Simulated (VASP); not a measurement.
# C (a cell with a defect) in VASP: relaxation of the atoms with PBE

Aim: the relaxation of the atoms of C (a cell with a defect) with PBE.

Everything below comes from runs of VASP 6.6.1. Logs are shortened: lines on timing, memory, paths and dates and some standing lists are left out, and cuts for length are marked.

### Step 1. Starting point

The cell holds a defect, 63 atoms: a = 7.144 Å, b = 7.144 Å, c = 7.144 Å, α = 90.00°, β = 90.00°, γ = 90.00°.

The cell was built by a generator and needn't be a form met in nature.

### Step 2. Relaxation of the atoms, PBE

File INCAR:

```
SYSTEM = C
PREC = Accurate
ENCUT = 450
EDIFF = 1E-7
ISMEAR = -1
SIGMA = 0.05
LREAL = .False.
LASPH = .True.
NELM = 80
ALGO = Normal
ISIF = 2
LWAVE = .False.
LCHARG = .False.
GGA = PE
IBRION = 2
NSW = 40
EDIFFG = -0.02
```

File KPOINTS:

```
regular mesh
0
Gamma
  2 2 2
  0 0 0
```

File POSCAR:

```
C
1.0
    7.1440000000      0.0000000000      0.0000000000
    0.0000000000      7.1440000000      0.0000000000
    0.0000000000      0.0000000000      7.1440000000
C
63
Direct
    0.7500000000      0.2500000000      0.0000000000
    0.7500000000      0.0000000000      0.2500000000
    0.0000000000      0.0000000000      0.0000000000
    0.2500000000      0.2500000000      0.0000000000
    0.5000000000      0.5000000000      0.0000000000
    0.7500000000      0.7500000000      0.0000000000
    0.2500000000      0.0000000000      0.2500000000
    0.5000000000      0.2500000000      0.2500000000
    0.7500000000      0.5000000000      0.2500000000
    0.5000000000      0.0000000000      0.5000000000
    0.7500000000      0.2500000000      0.5000000000
    0.7500000000      0.0000000000      0.7500000000
    0.0000000000      0.5000000000      0.0000000000
    0.2500000000      0.7500000000      0.0000000000
    0.0000000000      0.2500000000      0.2500000000
    0.2500000000      0.5000000000      0.2500000000
    0.5000000000      0.7500000000      0.2500000000
    0.0000000000      0.0000000000      0.5000000000
    0.2500000000      0.2500000000      0.5000000000
    0.5000000000      0.5000000000      0.5000000000
    0.7500000000      0.7500000000      0.5000000000
    0.2500000000      0.0000000000      0.7500000000
    0.5000000000      0.2500000000      0.7500000000
    0.7500000000      0.5000000000      0.7500000000
    0.0000000000      0.7500000000      0.2500000000
    0.0000000000      0.5000000000      0.5000000000
    0.2500000000      0.7500000000      0.5000000000
    0.0000000000      0.2500000000      0.7500000000
    0.2500000000      0.5000000000      0.7500000000
    0.5000000000      0.7500000000      0.7500000000
    0.0000000000      0.7500000000      0.7500000000
    0.6250000000      0.1250000000      0.1250000000
    0.8750000000      0.3750000000      0.1250000000
    0.8750000000      0.1250000000      0.3750000000
    0.1250000000      0.1250000000      0.1250000000
    0.3750000000      0.3750000000      0.1250000000
    0.6250000000      0.6250000000      0.1250000000
    0.8750000000      0.8750000000      0.1250000000
    0.3750000000      0.1250000000      0.3750000000
    0.6250000000      0.3750000000      0.3750000000
    0.8750000000      0.6250000000      0.3750000000
    0.6250000000      0.1250000000      0.6250000000
    0.8750000000      0.3750000000      0.6250000000
    0.8750000000      0.1250000000      0.8750000000
    0.1250000000      0.6250000000      0.1250000000
    0.3750000000      0.8750000000      0.1250000000
    0.1250000000      0.3750000000      0.3750000000
    0.3750000000      0.6250000000      0.3750000000
    0.6250000000      0.8750000000      0.3750000000
    0.1250000000      0.1250000000      0.6250000000
    0.3750000000      0.3750000000      0.6250000000
    0.6250000000      0.6250000000      0.6250000000
    0.8750000000      0.8750000000      0.6250000000
    0.3750000000      0.1250000000      0.8750000000
    0.6250000000      0.3750000000      0.8750000000
    0.8750000000      0.6250000000      0.8750000000
    0.1250000000      0.8750000000      0.3750000000
    0.1250000000      0.6250000000      0.6250000000
    0.3750000000      0.8750000000      0.6250000000
    0.1250000000      0.3750000000      0.8750000000
    0.3750000000      0.6250000000      0.8750000000
    0.5625000000      0.9375000000      0.9375000000
    0.1250000000      0.8750000000      0.8750000000
```

Potentials or basis: VASP PAW PBE potentials, release 64 (C).

Run with:

```console
> cat potpaw_PBE.64/C/POTCAR > POTCAR
> mpirun -np 1 vasp_std > vasp.out
```

OUTCAR:

```text
SYSTEM = C
   PREC = Accurate
   ENCUT = 450
   EDIFF = 1E-7
   ISMEAR = -1
   LREAL = .False.
   LASPH = .True.
   NELM = 80
   ISIF = 2
   GGA = PE
   IBRION = 2
   NSW = 40
   EDIFFG = -0.02

 ion  position               nearest neighbor table
   1  0.750  0.250  0.000-  32 1.55  33 1.55  44 1.55  55 1.55
   2  0.750  0.000  0.250-  32 1.55  34 1.55  38 1.55  49 1.55
   3  0.000  0.000  0.000-  35 1.55  38 1.55  44 1.55  63 1.55
   4  0.250  0.250  0.000-  35 1.55  36 1.55  54 1.55  60 1.55
   5  0.500  0.500  0.000-  36 1.55  37 1.55  55 1.55  61 1.55
   6  0.750  0.750  0.000-  37 1.55  38 1.55  56 1.55  62 1.95
[... 53 lines left out ...]
  60  0.125  0.375  0.875-   4 1.55  13 1.55  28 1.55  29 1.55
  61  0.375  0.625  0.875-   5 1.55  14 1.55  29 1.55  30 1.55
  62  0.562  0.938  0.938-   6 1.95  12 1.95  30 1.95  32 1.95  46 1.95  54 1.95
  63  0.125  0.875  0.875-   3 1.55  14 1.55  22 1.55  31 1.55

  LATTYP: Found a simple cubic cell.
 ALAT       =     7.1440000000

  Lattice vectors:

 A1 = (   7.1440000000,   0.0000000000,   0.0000000000)
 A2 = (   0.0000000000,   7.1440000000,   0.0000000000)
 A3 = (   0.0000000000,   0.0000000000,   7.1440000000)

Analysis of symmetry for initial positions (statically):
=====================================================================
 Subroutine PRICEL returns:
 Original cell was already a primitive cell.

 Routine SETGRP: Setting up the symmetry group for a
 simple cubic supercell.

 Subroutine GETGRP returns: Found 12 space group operations
 (whereof  2 operations were pure point group operations)
 out of a pool of 48 trial point group operations.

The static configuration has the point symmetry C_1h.
 The point group associated with its full space group is D_3d.

Analysis of symmetry for dynamics (positions and initial velocities):
=====================================================================
 Subroutine PRICEL returns:
 Original cell was already a primitive cell.

 Routine SETGRP: Setting up the symmetry group for a
 simple cubic supercell.

 Subroutine GETGRP returns: Found 12 space group operations
 (whereof  2 operations were pure point group operations)
 out of a pool of 48 trial point group operations.

The dynamic configuration has the point symmetry C_1h.
 The point group associated with its full space group is D_3d.

 Subroutine INISYM returns: Found 12 space group operations
 (whereof  2 operations are pure point group operations),
 and found     1 'primitive' translations

----------------------------------------------------------------------------------------

                                     Primitive cell

  volume of cell :     364.6064

  direct lattice vectors                    reciprocal lattice vectors
     7.144000000  0.000000000  0.000000000     0.139977604  0.000000000  0.000000000
     0.000000000  7.144000000  0.000000000     0.000000000  0.139977604  0.000000000
     0.000000000  0.000000000  7.144000000     0.000000000  0.000000000  0.139977604

  length of vectors
     7.144000000  7.144000000  7.144000000     0.139977604  0.139977604  0.139977604

  position of ions in fractional coordinates (direct lattice)
     0.750000000  0.250000000  0.000000000
     0.750000000  0.000000000  0.250000000
     0.000000000  0.000000000  0.000000000
     0.250000000  0.250000000  0.000000000
     0.500000000  0.500000000  0.000000000
     0.750000000  0.750000000  0.000000000
[... 55 lines left out ...]
     0.562500000  0.937500000  0.937500000
     0.125000000  0.875000000  0.875000000

  ion indices of the primitive-cell ions
   primitive index   ion index
                 1           1
                 2           2
                 3           3
                 4           4
                 5           5
                 6           6
[... 55 lines left out ...]
                62          62
[... 25 lines left out ...]

 Found      4 irreducible k-points:

 Following reciprocal coordinates:
            Coordinates               Weight
  0.000000  0.000000  0.000000      1.000000
  0.500000  0.000000  0.000000      3.000000
  0.500000  0.500000  0.000000      3.000000
  0.500000  0.500000  0.500000      1.000000
   k-points           NKPTS =      4   k-points in BZ     NKDIM =      4   number of bands    NBANDS=    158
   number of dos      NEDOS =    301   number of ions     NIONS =     63
   total plane-waves  NPLWV = 125000
   dimension x,y,z NGX =    50 NGY =   50 NGZ =   50
   dimension x,y,z NGXF=   100 NGYF=  100 NGZF=  100
   ions per type =              63
   NGX,Y,Z   is equivalent  to a cutoff of  11.64, 11.64, 11.64 a.u.
   NGXF,Y,Z  is equivalent  to a cutoff of  23.27, 23.27, 23.27 a.u.
 SYSTEM =  C
   PREC   = accura    normal or accurate (medium, high low for compatibility)
   ISTART =      0    job   : 0-new  1-cont  2-samecut
   ICHARG =      2    charge: 1-file 2-atom 10-const
   ISPIN  =      1    spin polarized calculation?
   LNONCOLLINEAR =      F non collinear calculations
   LSORBIT =      F    spin-orbit coupling
   LASPH  =      T    aspherical Exc in radial PAW
   ENCUT  =  450.0 eV  33.07 Ry    5.75 a.u.  12.36 12.36 12.36*2*pi/ulx,y,z
   NELM   =     80;   NELMIN=  2; NELMDL= -5     # of ELM steps
   EDIFF  = 0.1E-06   stopping-criterion for ELM
   LREAL  =      F    real-space projection
   EDIFFG = -.2E-01   stopping-criterion for IOM
   NSW    =     40    number of steps for IOM
   IBRION =      2    ionic relax: 0-MD 1-quasi-New 2-CG
   NFREE  =      1    steps in history (QN), initial steepest desc. (CG)
   ISIF   =      2    stress and relaxation
   ISYM   =      2    0-nonsym 1-usesym 2-fastsym
   POTIM  = 0.5000    time-step for ionic-motion
   TEBEG  =    0.0;   TEEND  =   0.0 temperature during run
   PSTRESS=    0.0 pullay stress
   NELECT =     252.0000    total number of electrons
   NUPDOWN=      -1.0000    fix difference up-down
   EMIN   =  10.00;   EMAX   =-10.00  energy-range for DOS
   EFERMI =   0.00;   METHOD = LEGACY
   ISMEAR =    -1;   SIGMA  =   0.05  broadening in eV -4-tet -1-fermi 0-gaus
   EFERMI_NEDOS =   21; number of points for ismear=-14 and -15
   IALGO  =     38    algorithm
   IMIX   =      4    mixing-type and parameters
     AMIX     =   0.40;   BMIX     =  1.00
     AMIX_MAG =   1.60;   BMIX_MAG =  1.00
  volume/ion in A,a.u.               =       5.79        39.06
  Fermi-wavevector in a.u.,A,eV,Ry     =   1.447439  2.735263 28.505284  2.095079
  Thomas-Fermi vector in A             =   2.565394
   LORBIT       =      0    0 simple, 1 ext, 2 COOP (PROOUT), +10 PAW based schemes
   GGA     = PE    functional components
   LHFCALC =     F    Hartree Fock is set to
   AEXX    =    0.0000 exact exchange contribution
   IVDW    =     0    specifies the selected vdW correction
   LEPSILON=     F    determine dielectric tensor
   LRPA    =     F    only Hartree local field effects (RPA)
 conjugate gradient relaxation of ions
 non-spin polarized calculation
  energy-cutoff  :      450.00
  volume of cell :      364.61
 maximum number of plane-waves:      7920
 NGX is ok and might be reduce to    50
   NGX = 25   NGY = 25   NGZ = 25

--------------------------------------- Ionic step        1  -------------------------------------------

 number of electron     251.9999946 magnetization

 Free energy of the ion-electron system (eV)
  ---------------------------------------------------
  ext. energy  EPLUGINS =         0.00000000
  ---------------------------------------------------
  free energy    TOTEN  =      -562.44151984 eV

  energy without entropy =     -562.39643981  energy(sigma->0) =     -562.41897983

------------------------ aborting loop because EDIFF is reached ----------------------------------------

  FORCE on cell =-STRESS in cart. coord.  units (eV):
  Direction    XX          YY          ZZ          XY          YZ          ZX
  --------------------------------------------------------------------------------------
  -------------------------------------------------------------------------------------
  Total       -7.8007991     -7.8007991     -7.8007991     10.1333053    -10.1333053     10.1333053
  in kB      -34.2787784    -34.2787784    -34.2787784     44.5284288    -44.5284288     44.5284288
  external PRESSURE =     -34.2787784 kB  Pullay stress =       0.0000000 kB
[... 272 lines left out ...]
  FREE ENERGIE OF THE ION-ELECTRON SYSTEM (eV)
  ---------------------------------------------------
  free  energy   TOTEN  =      -563.2001273583 eV

  energy  without entropy=     -563.1543032405  energy(sigma->0) =     -563.17721530

[... ionic steps 4 to 9 ...]

--------------------------------------- Ionic step       10  -------------------------------------------

 number of electron     251.9999982 magnetization

------------------------ aborting loop because EDIFF is reached ----------------------------------------
[... 189 lines left out ...]
--------------------------------------- Ionic step       12  -------------------------------------------

 number of electron     251.9999982 magnetization

 Free energy of the ion-electron system (eV)
  ---------------------------------------------------
  ext. energy  EPLUGINS =         0.00000000
  ---------------------------------------------------
  free energy    TOTEN  =      -563.47711709 eV

  energy without entropy =     -563.43150830  energy(sigma->0) =     -563.45431270

 E-fermi :  10.4758     XC(G=0): -13.1627

 val. band max:       10.2363642153   @ k =   0.5000   0.0000   0.0000
 cond. band min:      10.4827276460   @ k =   0.5000   0.0000   0.0000
 fundamental gap:      0.2463634307
 Fermi energy:        10.4757627664

 k-point     1 :       0.0000    0.0000    0.0000
  band No.  band energies     occupation
      1     -11.8852      2.00000
      2      -9.7508      2.00000
      3      -9.7508      2.00000
      4      -9.6688      2.00000
      5      -9.6688      2.00000
      6      -9.4928      2.00000
[... 553 lines left out ...]
    137      15.4904      0.00000
    138      15.4904      0.00000
 [bands above 138 left out]

------------------------ aborting loop because EDIFF is reached ----------------------------------------

  FORCE on cell =-STRESS in cart. coord.  units (eV):
  Direction    XX          YY          ZZ          XY          YZ          ZX
  --------------------------------------------------------------------------------------
  -------------------------------------------------------------------------------------
  Total       -6.4890082     -6.4890082     -6.4890082     11.8209355    -11.8209355     11.8209355
  in kB      -28.5144215    -28.5144215    -28.5144215     51.9443232    -51.9443232     51.9443232
  external PRESSURE =     -28.5144215 kB  Pullay stress =       0.0000000 kB
[... 78 lines left out ...]
  FREE ENERGIE OF THE ION-ELECTRON SYSTEM (eV)
  ---------------------------------------------------
  free  energy   TOTEN  =      -563.4771170896 eV

  energy  without entropy=     -563.4315083015  energy(sigma->0) =     -563.45431270

 reached required accuracy - stopping structural energy minimisation
```

It took 39 min on 1 thread of Intel Xeon Platinum 8259CL at 2.50GHz (Skylake/Cascade Lake), shared host; peak memory 0.41 GiB.

What came out:

| Property | Result |
| --- | --- |
| Free energy | -563.4771 eV |
| Energy gained by relaxing | 16.4 meV/atom |
| Ionic steps | 12 |
| Largest force after relaxing | 0.015 eV/Å |
| Band gap on the k mesh | none (metal or under the smearing width) |

Forces in eV/Å, atoms in the order of the input:
```
C   -0.003  0.005  0.007
C   -0.003  0.007  0.005
C    0.005  0.008  0.008
C   -0.001  0.001 -0.008
C   -0.008 -0.005  0.008
C    0.001 -0.001  0.004
C   -0.001 -0.008  0.001
C    0.008  0.001  0.001
C    0.000  0.000 -0.003
C   -0.008  0.008 -0.005
C    0.000 -0.003  0.000
C    0.001  0.004 -0.001
C   -0.006  0.006  0.003
C   -0.005  0.003  0.007
C   -0.009 -0.006 -0.006
C    0.006  0.009 -0.006
C   -0.007  0.003  0.005
C   -0.006  0.003  0.006
C    0.006 -0.006  0.009
C   -0.003  0.006  0.006
C    0.008 -0.008  0.000
C   -0.005  0.007  0.003
C   -0.007  0.005  0.003
C    0.008  0.000 -0.008
C    0.000  0.000 -0.003
C   -0.009  0.009  0.009
C    0.003  0.000  0.000
C    0.000 -0.003  0.000
C    0.003  0.000  0.000
C   -0.004 -0.001 -0.001
C    0.000 -0.008 -0.008
C    0.004  0.001  0.001
C   -0.003  0.000  0.000
C   -0.003  0.000  0.000
C    0.000  0.008  0.008
C   -0.008  0.000  0.008
C    0.007 -0.005 -0.003
C    0.005 -0.007 -0.003
C   -0.008  0.008  0.000
C    0.003 -0.006 -0.006
C   -0.006  0.006 -0.009
C    0.007 -0.003 -0.005
C   -0.006 -0.009  0.006
C    0.005 -0.003 -0.007
C    0.000  0.003  0.000
C   -0.001 -0.004  0.001
C    0.009 -0.009 -0.009
C    0.000  0.003  0.000
C    0.008 -0.008  0.005
C    0.000  0.000  0.003
C    0.000  0.000  0.003
C   -0.008 -0.001 -0.001
C    0.001  0.008 -0.001
C   -0.001  0.001 -0.004
C    0.008  0.005 -0.008
C    0.001 -0.001  0.008
C    0.006 -0.003 -0.006
C    0.009  0.006  0.006
C    0.003 -0.007 -0.005
C    0.006 -0.006 -0.003
C    0.003 -0.005 -0.007
C    0.000  0.000  0.000
C   -0.005 -0.008 -0.008
```

The path:
```tsv
step	energy change (eV)	largest force (eV/Å)	pressure (GPa)
1	0.0000	3.0401	-3.43
2	0.6556	3.7348	-0.69
3	-0.7586	0.8320	-2.86
4	-0.9475	0.5344	-2.84
5	-0.9535	0.4346	-2.86
6	-1.0041	0.4450	-2.86
7	-1.0146	0.2885	-2.87
8	-1.0319	0.1300	-2.87
9	-1.0340	0.0790	-2.88
10	-1.0349	0.0596	-2.86
11	-1.0355	0.0273	-2.86
12	-1.0356	0.0152	-2.85
```

Caveat: the k mesh is coarse (spacing up to 0.44 Å⁻¹), so the values aren't converged; the cutoff is under 1.25 times the usual one of these potentials, so pressure, stress and relaxed cells hold a basis-set (Pulay) error.
